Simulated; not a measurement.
The calculation used an electronic-structure code, DFT PBE, scalar-relativistic, plane waves, PAW. All cells share a 420 eV cutoff and Γ-centred k meshes spaced at most about 0.3 Å⁻¹ (2π included). No spin polarisation.

Temperature and zero-point effects are left out.

Two forms of Be₃SeO₂ were relaxed alike.

A.

Space group P6/mmm (No. 191). a = 5.161 Å, b = 5.161 Å, c = 3.646 Å, α = 90.00°, β = 90.00°, γ = 120.00°
| atom | site | symmetry | x | y | z |
| --- | --- | --- | --- | --- | --- |
| Be | 3f | mmm | 0.5000 | 0.0000 | 0.0000 |
| Se | 1b | 6/mmm | 0.0000 | 0.0000 | 0.5000 |
| O | 2c | -6m2 | 0.6667 | 0.3333 | 0.0000 |

B.

Space group Cm (No. 8). a = 4.859 Å, b = 8.416 Å, c = 4.174 Å, α = 90.00°, β = 90.22°, γ = 90.00°
| atom | site | symmetry | x | y | z |
| --- | --- | --- | --- | --- | --- |
| Be | 4b | 1 | 0.2637 | 0.1891 | 0.6414 |
| Be | 2a | m | 0.8310 | 0.0000 | 0.6410 |
| Se | 2a | m | 0.4537 | 0.0000 | 0.9297 |
| O | 4b | 1 | 0.4526 | 0.3333 | 0.5732 |

Question: Which would you expect to be lower, and how large is the difference?

Answer: B is lower, by 0.40 eV/atom. A has space group P6/mmm (No. 191), 14.0 Å³/atom and a gap of 0.57 eV on its mesh; B has space group Cm (No. 8), 14.2 Å³/atom and a gap of 4.33 eV. Counting O or Se atoms around Be (for each partner element, those within 1.25 times its shortest distance or 1.15 times the sum of covalent radii, where it is the nearest in units of that sum or under 1.3), A has Be 2 and B has Be 3. In A, around Be lie 2 O at 1.49 Å, 4 Be at 2.58 Å and 4 Se at 3.16 Å; Se has 12 Be at 3.16 Å and 12 O at 3.49 Å (long contacts); O is surrounded by 3 Be at 1.49 Å, 3 O at 2.98 Å and 6 Se at 3.49 Å. In B, Be on a site of symmetry 1 is surrounded by 2 O at 1.55 Å and 1 Se at 2.20 Å; Se has 3 Be at 2.20 Å; around O lie 3 Be at 1.55 Å; 1 more site not described. Origin: A, invented; B, invented, then shaken at random and relaxed again.

Weakly bound directions are ill-defined at this level, which has no dispersion term (P6/mmm, Cm), and this can change margins and order among such cells. Kohn–Sham gaps at this level usually fall short of measured ones. Cells relaxed within their symmetry can be saddle points.
